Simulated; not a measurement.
**Structure types of GaSb compared at 0.047 GPa**

Structure types of GaSb are relaxed in primitive cells with their symmetry kept at 0.047 GPa, on PAW files; LAPW relaxes the small cells further and takes the PAW cell for the others (marked *). The enthalpy is E + pV at zero temperature, without zero-point motion. Only the types listed were tried, and differences under about 5 meV/atom are mesh noise. The real phase may be another.

All numbers are PBE results (scalar-relativistic) from the program, with Fermi–Dirac smearing of 0.05 eV, no spin polarisation. Methods: LAPW: all electrons, basis error target 0.5 meV/atom; PAW: frozen-core files, cutoff 420 eV.

k meshes: rocksalt 12×12×12, CsCl 12×12×12, zincblende 11×11×11, wurtzite 8×8×5, NiAs 9×9×5.

Spin–orbit coupling is left out, which matters for the heavy atoms.

Problem. Which type is lowest in enthalpy, and by how much?

Solution. zincblende, 14 meV/atom below wurtzite. The whole table:

```tsv
start type	ends as	a, b, c (Å)	V (Å³/atom)	H − H(lowest), LAPW (meV/atom)	same, PAW
rocksalt	rocksalt, Fm-3m	5.797, 5.797, 5.797	24.35	209.8	209.5
CsCl	CsCl, Pm-3m	3.608, 3.608, 3.608	23.48	295.1	294.8
zincblende	zincblende, F-43m	6.213, 6.213, 6.213	29.97	0.0	0.0
wurtzite*	wurtzite, P6_3mc	4.379, 4.379, 7.216	29.95	14.1	14.1
NiAs*	NiAs, P6_3/mmc	4.094, 4.094, 6.807	24.70	229.2	229.0
```

Timing: 10 timed runs behind this (inputs of 2 to 4 atoms) needed 9.9 s to 1.9 min of wall time each (median 42 s), on one thread of Arm Neoverse V1. Launch command: `dft run input.yaml --threads 1 --pin off --max-ram 3584MiB --backend cpu --events-out ev --progress --plain --runs-dir out`. The hosts were shared with other jobs. The program was a development build.
